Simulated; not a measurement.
This Au2S3 structure is the end of a relaxation. The cell was found from a structure generator's guess, not taken from experiment.

Method: DFT PBE, scalar-relativistic, plane waves, PAW. Cutoff 420 eV, Γ-centred mesh, Gaussian smearing, no spin polarisation.

```
CELL_PARAMETERS angstrom
0.00000 5.92974 3.05740
3.66709 0.00000 3.05740
3.66709 5.92974 0.00000
ATOMIC_POSITIONS crystal
S 0.65511 0.65511 0.34489
S 0.55501 0.29138 0.70862
S 0.29138 0.55501 0.44499
Au 0.96979 0.96979 0.53021
Au 0.46979 0.46979 0.03021
```

Formation energies are uncorrected and refer to the elements' standard structures at the same level.

Task: What space group does it have?

Result: Fmm2 (No. 42). Conventional cell: a = 7.334 Å, b = 11.859 Å, c = 6.115 Å. S on a site of symmetry mm2 has 2 S at 2.11 Å; around S on a site of symmetry m lie 1 S at 2.11 Å and 2 Au at 2.33 Å; Au is surrounded by 2 S at 2.33 Å.

Task: How far does it lie from the elements in energy?

Result: +0.011 eV/atom. The formation energy is too near zero to say whether this cell lies below the elements.

Task: Is it a metal?

Result: No, the gap on the 6×6×6 mesh is 0.88 eV.

The last run used a 6×6×6 mesh for its 5-atom cell and Gaussian smearing of 0.02 eV. Spin–orbit coupling, which can matter for Au, is left out. Kohn–Sham gaps at this level usually fall short of measured ones. The reference form of S is held partly by dispersion forces, which this level lacks. A later test with randomly moved atoms came back to the same energy, though modes that don't fit the test's cell weren't probed.

Time and hardware: 4 of the runs behind this (inputs of 5 atoms; 1 unconverged or failed) lasted 27 s to 7.8 min of wall time each, on one thread of Arm Neoverse V1. Launch command: `dft run input.yaml --threads 1 --pin off --max-ram 2560MiB --backend cpu --events-out ev --progress --plain --runs-dir out`. The hosts were shared, and the program was a development build.
